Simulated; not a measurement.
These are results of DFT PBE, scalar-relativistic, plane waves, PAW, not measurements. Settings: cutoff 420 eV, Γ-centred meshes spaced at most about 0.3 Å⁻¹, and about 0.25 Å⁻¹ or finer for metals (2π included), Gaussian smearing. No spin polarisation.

Temperature and zero-point effects are left out.

**Question.** Order these relaxed structures of Mg₂ZnTeS₂ by energy, lowest first, with the energy over the lowest of them.
A.

```xyz
6
Lattice="-1.9021 1.9021 8.5009 1.9021 -1.9021 8.5009 1.9021 1.9021 -8.5009" Properties=species:S:1:pos:R:3 pbc="T T T"
Mg    0.0000    0.0000   13.9476
Mg    0.0000    0.0000    3.0541
Zn    0.0000    0.0000    8.5009
Te    0.0000    0.0000    0.0000
S     0.0000    0.0000   11.4083
S     0.0000    0.0000    5.5934
```

B.

```xyz
6
Lattice="4.1327 0.0000 0.0000 -2.0664 3.5791 0.0000 0.0000 0.0000 10.2772" Properties=species:S:1:pos:R:3 pbc="T T T"
Mg    0.0000    2.3860    3.6791
Mg    2.0664    1.1930    6.9013
Zn    0.0000    0.0000   10.0435
Te    0.0000    0.0000    2.4168
S     2.0664    1.1930    9.3642
S     0.0000    2.3860    6.1345
```

C.

```xyz
6
Lattice="-2.0875 6.1599 2.9439 2.0875 -6.1599 2.9439 2.0875 6.1599 -2.9439" Properties=species:S:1:pos:R:3 pbc="T T T"
Mg    0.0000    3.9302    0.1447
Mg    0.0000    8.3896    0.1447
Zn    0.0000    0.0000    5.6561
Te    2.0875    0.0000    1.3849
S     0.0000    2.0414    4.4307
S     2.0875    4.1186    1.4867
```

**Answer.** C (0 meV/atom), B (84 meV/atom), A (135 meV/atom). Forms: C Imm2; B P3m1; A I4/mmm. Counting S or Te atoms around Mg and Zn (for each partner element, those within 1.25 times its shortest distance or 1.15 times the sum of covalent radii, where it is the nearest in units of that sum or under 1.3; a plus sign parts groups by distance over the sum of covalent radii): C has Mg 4, Zn 4; B has Mg 4, Zn 4; A has Mg 6, Zn 4+2. All come from invented guesses.

Spin–orbit coupling, which can matter for Te, is left out. Cells relaxed within their symmetry can be saddle points. Some candidate types were left out of the draw beforehand, so a known form may be missing.
